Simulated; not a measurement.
Input for the program (plane-wave DFT, PAW):

```yaml
crystal:
  lattice:
    - [4.1293694087, 0.0, 0.0]
    - [0.0, 4.1293694087, 0.0]
    - [0.0, 0.0, 28.0]
  atoms:
    - { symbol: Lu, position: [0.0, 0.0, 0.4999857844] }
    - { symbol: Sb, position: [0.5, 0.5, 0.5000142156] }
  periodic: [true, true, false]
basis:
  ecutwfc: 420
kpoints:
  mp_grid: { grid: [10, 10, 1] }
  band_path:
    path:
      - [0, 0, 0]
      - [0.5, 0, 0]
      - [0.5, 0.5, 0]
      - [0, 0.5, 0]
      - [0, 0, 0]
      - [0.5, 0.5, 0]
    npoints: 8
hamiltonian:
  xc: pbe
  dispersion: d3bj
scf:
  occupations: { method: gaussian, width: 0.1 }
output:
  forces: true
  stress: true
  eigenvalues: true
  write_density: true
  write_potential: true
  elf: true
  volumetric_format: npy
efield:
  axis: 3
  amplitude: 0.2
```

Launched with
```bash
dft run input.yaml --threads 2 --pin off --max-ram 5632MiB --backend cpu --events-out ev --progress --plain --runs-dir out
```

Computed with an electronic-structure code, DFT PBE+D3(BJ), scalar-relativistic, plane waves, PAW.

Part of what the program printed, abridged:

```
Pseudopotentials: kind: paw
Pseudopotential: Lu, paw, valence charge 25, recommended cutoff 420 eV (normal)
Pseudopotential: Sb, paw, valence charge 15, recommended cutoff 420 eV (normal)
Functional definition: PBE
Crystal: 2 atoms, lattice volume = 477.447 Å³
Basis set: ecut = 420 eV, 9309 PW (Γ), exchange–correlation on 60×60×384 points (8 copies of the dense FFT grid, shifted against one another)
Bands: 24, of which v1, the nominal top of the filled ones, is band 20 counted from 1 (19 counted from 0)
Symmetry: 8 space group operations
Space group: P4mm (ITA 99), of the structure as read, at distance tolerance 7.8e-5 Å
k-points: 21 of 100
Initial density: superposition of atomic densities (neutral atoms: chi_scale 0, normalization atom, screened)
Initial wavefunctions: pseudopotential atomic-orbital guess
Functional: x = pbe(κ = 0.804, μ = 0.21951497), c = pbe(β = 0.06672455)
SCF iter   1: F=—  HF=-21218.491091 eV  |F-HF|=—  |Δ(HF+E_count)|=         —  Δρ=1.31e-2  dr2=2.42e0  ethr=3.10e-3  p=0.065 e·Å  V_vac-E_F(+/−)=6.71/4.35 eV  ⟨swp⟩=11.3  Hψ=3362  notcnv=0
efield: sawtooth ramp at fractional position 0.7857 (placed from the atoms, in the widest stretch of the axis that holds none; the zero of the levels goes with the place), width 0.4286; the density the first Hamiltonian is built on has a dipole p = 0.065 e·Å; `efield.dipole_correction` is off, so that where the cell repeats along the axis the dipole's images put a field D = 2.47e-2 V/Å through it; the planar-averaged density in the ramp window peaks in size at 7.9e-7 e/Å³
SCF iter   2: F=—  HF=-21218.109909 eV  |F-HF|=—  |Δ(HF+E_count)|=   3.81e-1  Δρ=1.01e-2  dr2=1.44e0  ethr=3.10e-3  p=0.065 e·Å  V_vac-E_F(+/−)=3.88/1.51 eV  ⟨swp⟩=5.0  Hψ=1472  notcnv=0  defer=1
SCF iter   3: F=—  HF=-21217.702523 eV  |F-HF|=—  |Δ(HF+E_count)|=   4.07e-1  Δρ=2.78e-3  dr2=7.20e-2  ethr=3.10e-3  p=0.071 e·Å  V_vac-E_F(+/−)=4.71/2.41 eV  ⟨swp⟩=5.1  Hψ=1473  notcnv=0
SCF iter   4: F=—  HF=-21217.688753 eV  |F-HF|=—  |Δ(HF+E_count)|=   1.38e-2  Δρ=1.35e-3  dr2=9.27e-3  ethr=1.80e-4  p=0.073 e·Å  V_vac-E_F(+/−)=4.51/2.23 eV  ⟨swp⟩=3.9  Hψ=1584  notcnv=0
SCF iter   5: F=—  HF=-21217.682689 eV  |F-HF|=—  |Δ(HF+E_count)|=   6.06e-3  Δρ=4.16e-4  dr2=6.08e-4  ethr=2.32e-5  p=0.072 e·Å  V_vac-E_F(+/−)=4.42/2.13 eV  ⟨swp⟩=3.5  Hψ=1400  notcnv=0
SCF iter   6: F=—  HF=-21217.683143 eV  |F-HF|=—  |Δ(HF+E_count)|=   4.54e-4  Δρ=1.05e-4  dr2=8.62e-5  ethr=1.52e-6  p=0.073 e·Å  V_vac-E_F(+/−)=4.39/2.10 eV  ⟨swp⟩=3.0  Hψ=1124  notcnv=0
SCF iter   7: F=—  HF=-21217.683284 eV  |F-HF|=—  |Δ(HF+E_count)|=   1.41e-4  Δρ=4.53e-5  dr2=2.12e-5  ethr=2.16e-7  p=0.072 e·Å  V_vac-E_F(+/−)=4.39/2.10 eV  ⟨swp⟩=3.1  Hψ=1020  notcnv=0
SCF iter   8: F=—  HF=-21217.683282 eV  |F-HF|=—  |Δ(HF+E_count)|=   2.86e-6  Δρ=1.84e-5  dr2=1.31e-6  ethr=5.31e-8  p=0.072 e·Å  V_vac-E_F(+/−)=4.39/2.10 eV  ⟨swp⟩=3.7  Hψ=1078  notcnv=0
SCF iter   9: F=-21217.683283 eV  HF=-21217.683283 eV  |F-HF|=1.88e-7  |Δ(HF+E_count)|=   1.72e-6  Δρ=3.71e-6  dr2=8.90e-8  ethr=2.50e-10  p=0.072 e·Å  V_vac-E_F(+/−)=4.39/2.10 eV  ⟨swp⟩=18.4  Hψ=6923  notcnv=0
SCF 1 converged in 9 iterations: F = -21217.683283 eV  dr2 = 8.90e-8
efield: sawtooth ramp at fractional position 0.7857 (kept from the solve that this one continues, or follows in the run), width 0.4286; the density the first Hamiltonian is built on has a dipole p = 0.072 e·Å; `efield.dipole_correction` is off, so that where the cell repeats along the axis the dipole's images put a field D = 2.74e-2 V/Å through it; the planar-averaged density in the ramp window peaks in size at 7.7e-7 e/Å³
WARN: The input density's exchange-correlation potential varies sharply where the density is thin. Do not read a vacuum level from v_tot or v_xc, or from such a field of the output density. On a cell that repeats whose density bears no net charge and no dipole along the vacuum's axis use v_es (v_loc + v_h of the components); under efield.dipole_correction with no amplitude use v_es + v_field, which holds any external_charges[].barrier, or the levels of the report's work_function block, which leave it out; under a non-zero efield.amplitude the vacuum is tilted and has no level; on a cell that repeats and bears such a dipole with no correction it is tilted too, and efield.dipole_correction wit ...
SCF converged after 9 iterations
Free energy (F): -21217.683283 eV
Harris-Foulkes:  -21217.683283 eV  (|F-HF|=1.88e-7)
Internal energy: -21217.681850 eV  (E = F + TS)
E sigma→0 (E₀):  -21217.682567 eV
Entropy (-TS):   -0.001433 eV (-0.717 meV/atom)
Fermi energy:    -3.319562 eV
Dipole field:    D = 0.027418 V/Å  (p = 0.072344 e·Å, saw-weighted)
Work function:   not extracted (applied field tilts the vacuum); planar V_es + V_field profile in the machine report
Levels:          The Fermi level and band energies are counted from a zero that moves with the ramp; work functions are not
--- Per-component energies (eV) ---
  E_band       = -819.189614
  E_kinetic    = 624.709375
  E_local      = -62705.394863  (includes V_loc(G=0)·N_el)
  E_nonlocal   = 940.198821
  E_hartree    = 30409.584243
  E_xc         = -355.865629
  E_vxc        = -353.534957  (∫ρ·V_xc dr)
  E_paw        = -11951.050704  (= ΣΔE_a)
  E_vpaw       = -144.319680  (= ΣTr[D̂ρ^β])
  E_aug_tail   = 0.000033  (compensation charges beyond the density's cutoff)
  E_efield     = -0.014469  (sawtooth field / dipole correction)
  E_vefield    = -0.015265  (∫n·V_field dr)
  E_ewald      = 21820.479020
  E_disp       = -0.327677  (pairwise vdW)
  E_smearing   = -0.001433  (= −TS)
--- Forces (eV/Å), atoms counted from 1 ---
  atom   1  Lu     0.00000000     0.00000000     0.05017239
  atom   2  Sb     0.00000000     0.00000000    -0.05011762
--- 2D stress c σ (N/m, compression-positive) ---
        0.010339       0.000000       0.000000
        0.000000       0.010339       0.000000
        0.000000       0.000000       0.000000
  P = ½ c Tr σ = 0.0103 N/m
--- Band table (eV; the first three rows of 21) ---
  k-point 0: bands = ["-60.8146", "-31.7713", "-31.6660", "-31.6444", "-31.6229", "-31.6229", "-31.6194", "-31.3372", "-31.3372", "-13.2663", "-9.6349", "-9.6007", "-9.6007", "-9.5362", "-9.5236", "-9.4464", "-9.4464", "-5.4393", "-3.7280", "-3.3113", "-3.3113", "-3.0924", "-1.3853", "-1.3077"]
  k-point 1: bands = ["-60.8145", "-31.7747", "-31.6960", "-31.6569", "-31.6229", "-31.6199", "-31.6193", "-31.3276", "-31.3051", "-13.1803", "-9.6338", "-9.6004", "-9.6002", "-9.5357", "-9.5238", "-9.4468", "-9.4439", "-5.4289", "-4.5206", "-3.7175", "-3.1786", "-2.7623", "-1.3645", "-1.2860"]
  k-point 2: bands = ["-60.8143", "-31.7829", "-31.7577", "-31.6888", "-31.6228", "-31.6187", "-31.6105", "-31.3059", "-31.2380", "-12.9362", "-9.6310", "-9.5991", "-9.5987", "-9.5343", "-9.5243", "-9.4466", "-9.4369", "-5.7210", "-5.4039", "-4.3745", "-2.9482", "-2.3098", "-1.4454", "-1.2274"]
```

The calculation finished and met its thresholds.

Time: 29 s on 2 threads of Arm Neoverse V1, with other jobs on the host, peak memory 0.73 GiB.

Spin-orbit coupling is left out, which matters for the bands of heavy elements. The sheet is a generated trial structure of the square type, which may not exist.
